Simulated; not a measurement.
# Ga3P: competing structures

Level of theory: DFT PBE, scalar-relativistic, plane waves, PAW. Settings: cutoff 420 eV, Γ-centred meshes spaced at most about 0.3 Å⁻¹, and about 0.25 Å⁻¹ or finer for metals (2π included), Gaussian smearing. No spin polarisation.

Energies over the elements count from the elements' standard structures at the same level, with no fitted energy shifts. The references include black phosphorus.

All energies are static (0 K, no zero-point motion). Larger cells and other orderings weren't all tried, so the list isn't exhaustive. The reference form of P is held partly by dispersion forces, which this level lacks.

Invented guesses were relaxed alike, and ends that match in structure were merged. ΔE counts from the first row. Coordination counts Ga atoms around P (those within 1.25 times the shortest such distance or 1.15 times the sum of covalent radii, 1.27 where that leaves under three; a plus sign parts nearer from farther groups; the shortest distance is added where it exceeds 1.18 times the sum of covalent radii). The ends were matched against large subsets of the Crystallography Open Database and the Materials Project, so a missing match doesn't prove that a structure is unreported.

| # | reached from | type and space group | atoms | Å³/atom | coordination | ΔE (meV/atom) | gap on mesh (eV) | in databases |
| --- | --- | --- | --- | --- | --- | --- | --- | --- |
| 1 | a cell proposed by chemical analogy | P-4m2 (No. 115) | 4 | 22.5 | P 4 | 0 | 0.00 | no match |
| 2 | a relaxed cell, shaken at random and relaxed again | Cm (No. 8) | 8 | 21.7 | P 4 | 17 | 0.00 | no match |
| 3 | a cell proposed by chemical analogy | P3m1 (No. 156) | 8 | 20.8 | P 4 | 40 | 0.00 | no match |
| 4 | a cell proposed by chemical analogy | Pnma (No. 62) | 16 | 19.2 | P 5 | 87 | 0.00 | no match |
| 5 | random cell | P6_3/mmc (No. 194) | 8 | 19.8 | P 6 | 118 | 0.00 | no match |
| 6 | random cell | Fmmm (No. 69) | 4 | 18.1 | P 8 | 169 | 0.00 | no match |
| 7 | anti-GeP3 type (R-3m) | R-3m (No. 166) | 8 | 18.3 | P 6 | 204 | 0.00 | no match |
| 8 | Cu3Au (L1_2) type (Pm-3m) | Cu3Au (L1_2), Pm-3m (No. 221) | 4 | 18.4 | P 12 from 3.0 Å | 271 | 0.00 | no match |
| 9 | Na3As type (P6_3/mmc) | Na3As, P6_3/mmc (No. 194) | 8 | 19.4 | P 5+6 | 318 | 0.00 | no match |
| 10 | A15 type (Pm-3n) | A15, Pm-3n (No. 223) | 8 | 18.7 | P 12 from 3.0 Å | 322 | 0.00 | no match |

The lowest: Space group P-4m2 (No. 115), tetragonal, a = 3.728 Å, c = 6.489 Å. Ga on a site of symmetry 2mm is surrounded by 2 P at 2.35 Å and 2 Ga at 2.60 Å; around Ga on a site of symmetry -4m2 lie 4 Ga at 2.60 Å; P is surrounded by 4 Ga at 2.35 Å. Its energy over the elements is −0.11 eV/atom. It lies below the elements, which doesn't yet make it stable against other compounds or structures. An observed structure of this formula, if there is one, may be missing.

```xyz
4
Lattice="3.7282 0.0000 0.0000 0.0000 3.7282 0.0000 0.0000 0.0000 6.4890" Properties=species:S:1:pos:R:3 pbc="T T T"
Ga    1.8641    0.0000    5.0513
Ga    0.0000    1.8641    1.4377
Ga    1.8641    1.8641    3.2445
P     0.0000    0.0000    0.0000
```

The second: Space group Cm (No. 8), monoclinic, a = 6.842 Å, b = 3.958 Å, c = 12.989 Å, β = 99.8°. Around Ga on its first site lie 4 P at 2.40–2.41 Å and 12 Ga at 3.91–3.96 Å; Ga on its second site is surrounded by 1 P at 2.43 Å and 3 Ga at 2.62 Å; Ga on its third site is surrounded by 3 P at 2.41 Å and 1 Ga at 2.55 Å; P on its first site has 4 Ga at 2.41–2.43 Å; 4 more sites not described. Counting Ga atoms around P, the first and the second both have P 4. Cells relaxed within their symmetry can be saddle points. Some candidate types were left out of the draw beforehand, so a known form may be missing.
